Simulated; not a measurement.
Theory: DFT PBE, scalar-relativistic, plane waves, PAW. All cells share a 420 eV cutoff and Γ-centred k meshes spaced at most about 0.3 Å⁻¹ (about 0.25 or finer for metals, 2π included). No spin polarisation in the final relaxations.

All energies are static (0 K, no zero-point motion). All come from trial cells, and lower structures may exist.

Question: Which of these relaxed structures of Al3Cu2 is the lowest in energy?
A.

```
Al Cu
1.0
     2.81392    0.00000    0.00000
    -1.40696    2.43693    0.00000
     0.00000    0.00000   20.96644
Al Cu
6 4
Direct
  0.33333 0.66667 0.90337
  0.33333 0.66667 0.09663
  0.33333 0.66667 0.29088
  0.33333 0.66667 0.70912
  0.66667 0.33333 0.40243
  0.66667 0.33333 0.59757
  0.33333 0.66667 0.50000
  0.66667 0.33333 0.00000
  0.66667 0.33333 0.19278
  0.66667 0.33333 0.80722
```

B.

```
Al Cu
1.0
     2.79083    0.00000    0.00000
    -1.39541    2.41693    0.00000
     0.00000    0.00000   21.22915
Al Cu
6 4
Cartesian
  1.3954 0.8056 14.6880
  1.3954 0.8056 18.8075
  1.3954 0.8056 2.4217
  1.3954 0.8056 6.5411
  1.3954 0.8056 10.6146
  0.0000 1.6113 0.0000
  0.0000 1.6113 12.6453
  0.0000 1.6113 16.7157
  0.0000 1.6113 4.5134
  0.0000 1.6113 8.5839
```

C.

```
Al Cu
1.0
     2.77759    0.00000    0.00000
    -1.38879    2.40546    0.00000
     0.00000    0.00000   21.77485
Al Cu
6 4
Direct
  0.33333 0.66667 0.75000
  0.33333 0.66667 0.13921
  0.33333 0.66667 0.36079
  0.66667 0.33333 0.86079
  0.66667 0.33333 0.25000
  0.66667 0.33333 0.63921
  0.33333 0.66667 0.95385
  0.33333 0.66667 0.54615
  0.66667 0.33333 0.04615
  0.66667 0.33333 0.45385
```

Answer: B. It has Al and Cu ordered on hcp sites, space group P-6m2 (No. 187); the next, A, with Al and Cu ordered on hcp sites, space group P-6m2 (No. 187), lies 23 meV/atom higher. Counting all near atoms (those within 1.25 times the shortest distance at each site), the lowest and the next both have Al 12, Cu 12.

Cells relaxed within their symmetry can be saddle points. Some structure types and database cells were kept out of the candidates from the start, so a known form may be missing.

Run times: 3 of the runs behind this (PBE cell relaxation; inputs of 10 atoms) took 4.8 to 6.6 min of wall time each, on one thread of Arm Neoverse V2. Launch command: `dft run input.yaml --threads 1 --pin off --max-ram 2560MiB --backend cpu --events-out ev --progress --plain --runs-dir out`. The hosts were shared with other jobs. The program was a development build.
